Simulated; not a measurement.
Cu started on a Ga site in zincblende GaAs, 64 atoms, charge 0

All numbers come from an electronic-structure code (PAW, plane waves, no spin–orbit coupling) at the single k point (¼, ¼, ¼) without its symmetry partners. The atoms were relaxed with PBEsol in a fixed cell; other functionals are single points on those atoms unless said otherwise. The valence top and gap of the host come from its small cell on a dense mesh, with the band extrema sought between the mesh points, lined up by the mean potential, PBEsol gap 0.42 eV, r²SCAN gap 0.99 eV.

Relaxed structure:

```yaml
crystal:
  lattice:
    - [11.32000, 0.00000, 0.00000]
    - [0.00000, 11.32000, 0.00000]
    - [0.00000, 0.00000, 11.32000]
  atoms:
    - { symbol: Ga, position: [0.00004, 0.00055, 0.00002] }
    - { symbol: Ga, position: [0.99963, 0.99984, 0.50146] }
    - { symbol: Ga, position: [0.99965, 0.50180, 0.99945] }
    - { symbol: Ga, position: [0.99986, 0.49968, 0.49979] }
    - { symbol: Ga, position: [0.50105, 0.00033, 0.99920] }
    - { symbol: Ga, position: [0.49904, 0.00010, 0.49979] }
    - { symbol: Ga, position: [0.49926, 0.49937, 0.00020] }
    - { symbol: Ga, position: [0.25048, 0.25110, 0.00014] }
    - { symbol: Ga, position: [0.25141, 0.25193, 0.50198] }
    - { symbol: Ga, position: [0.25042, 0.74966, 0.99993] }
    - { symbol: Ga, position: [0.25250, 0.74801, 0.49851] }
    - { symbol: Ga, position: [0.74953, 0.25037, 0.99994] }
    - { symbol: Ga, position: [0.74786, 0.25230, 0.49860] }
    - { symbol: Ga, position: [0.74992, 0.74990, 0.99975] }
    - { symbol: Ga, position: [0.74702, 0.74670, 0.50392] }
    - { symbol: Ga, position: [0.25042, 0.00067, 0.25027] }
    - { symbol: Ga, position: [0.24971, 0.99965, 0.74962] }
    - { symbol: Ga, position: [0.25138, 0.50247, 0.25184] }
    - { symbol: Ga, position: [0.25206, 0.49936, 0.74808] }
    - { symbol: Ga, position: [0.74933, 0.99957, 0.25045] }
    - { symbol: Ga, position: [0.74955, 0.99954, 0.75000] }
    - { symbol: Ga, position: [0.74804, 0.49853, 0.25213] }
    - { symbol: Ga, position: [0.74674, 0.50343, 0.74776] }
    - { symbol: Ga, position: [0.00048, 0.25070, 0.25062] }
    - { symbol: Ga, position: [0.99928, 0.25065, 0.74943] }
    - { symbol: Ga, position: [0.99955, 0.74994, 0.25034] }
    - { symbol: Ga, position: [0.99916, 0.75034, 0.74979] }
    - { symbol: Ga, position: [0.50216, 0.25145, 0.25164] }
    - { symbol: Ga, position: [0.49845, 0.25251, 0.74754] }
    - { symbol: Ga, position: [0.49905, 0.74833, 0.25222] }
    - { symbol: Ga, position: [0.50378, 0.74747, 0.74764] }
    - { symbol: Cu, position: [0.49979, 0.49970, 0.49928] }
    - { symbol: As, position: [0.12492, 0.12521, 0.12477] }
    - { symbol: As, position: [0.12450, 0.12507, 0.62461] }
    - { symbol: As, position: [0.12463, 0.62475, 0.12482] }
    - { symbol: As, position: [0.12509, 0.62490, 0.62443] }
    - { symbol: As, position: [0.62457, 0.12461, 0.12487] }
    - { symbol: As, position: [0.62418, 0.12530, 0.62445] }
    - { symbol: As, position: [0.62449, 0.62440, 0.12514] }
    - { symbol: As, position: [0.61763, 0.61795, 0.61835] }
    - { symbol: As, position: [0.37472, 0.37503, 0.12632] }
    - { symbol: As, position: [0.37862, 0.37937, 0.61882] }
    - { symbol: As, position: [0.37474, 0.87501, 0.12487] }
    - { symbol: As, position: [0.37510, 0.87359, 0.62481] }
    - { symbol: As, position: [0.87482, 0.37479, 0.12477] }
    - { symbol: As, position: [0.87326, 0.37557, 0.62474] }
    - { symbol: As, position: [0.87454, 0.87490, 0.12472] }
    - { symbol: As, position: [0.87391, 0.87426, 0.62423] }
    - { symbol: As, position: [0.37475, 0.12596, 0.37495] }
    - { symbol: As, position: [0.37423, 0.12518, 0.87427] }
    - { symbol: As, position: [0.37900, 0.61909, 0.37882] }
    - { symbol: As, position: [0.37542, 0.62491, 0.87404] }
    - { symbol: As, position: [0.87476, 0.12517, 0.37439] }
    - { symbol: As, position: [0.87429, 0.12489, 0.87446] }
    - { symbol: As, position: [0.87360, 0.62481, 0.37533] }
    - { symbol: As, position: [0.87408, 0.62442, 0.87406] }
    - { symbol: As, position: [0.12565, 0.37521, 0.37502] }
    - { symbol: As, position: [0.12463, 0.37512, 0.87449] }
    - { symbol: As, position: [0.12509, 0.87489, 0.37469] }
    - { symbol: As, position: [0.12454, 0.87457, 0.87484] }
    - { symbol: As, position: [0.61878, 0.37897, 0.37875] }
    - { symbol: As, position: [0.62443, 0.37507, 0.87392] }
    - { symbol: As, position: [0.62458, 0.87374, 0.37596] }
    - { symbol: As, position: [0.62429, 0.87447, 0.87461] }
```

Chemical potentials μ are those of reference phases of the elements at zero temperature by the same functional (the usual solids, diamond for C, grey Sn, and the molecules H2, N2, O2, F2, Cl2, Br2 and S8).

| functional | E(defect) − E(host) − Σ nμ + q·E_VBM (eV) | monopole (eV) | alignment (eV) | formation energy at E_F = VBM (eV) | moment (μB) | wall time, shared host |
| --- | --- | --- | --- | --- | --- | --- |
| PBEsol | 1.65 | 0.00 | 0.00 | 1.65 | 2.0 | 14 s on NVIDIA H100 (relaxation) |
| r²SCAN | 1.93 | 0.00 | 0.00 | 1.93 | 2.0 | 17 s on NVIDIA H100 |

r²SCAN one-electron levels near the gap (the ten most localised at most), from the host's valence top:

| level (eV) | spin | filling | atoms sharing it | element of the atom with most weight |
| --- | --- | --- | --- | --- |
| -0.12 | up | 1.00 | 35.3 | spread |
| -0.12 | up | 1.00 | 35.5 | spread |
| 0.08 | down | 0.00 | 18.5 | Cu |
| 0.09 | down | 0.00 | 18.3 | Cu |

All elements are taken at their own reference at once; growth conditions shift these energies, within the limits that competing phases set.

One k point and a cell of this size can leave errors of several tenths of an eV in such numbers.
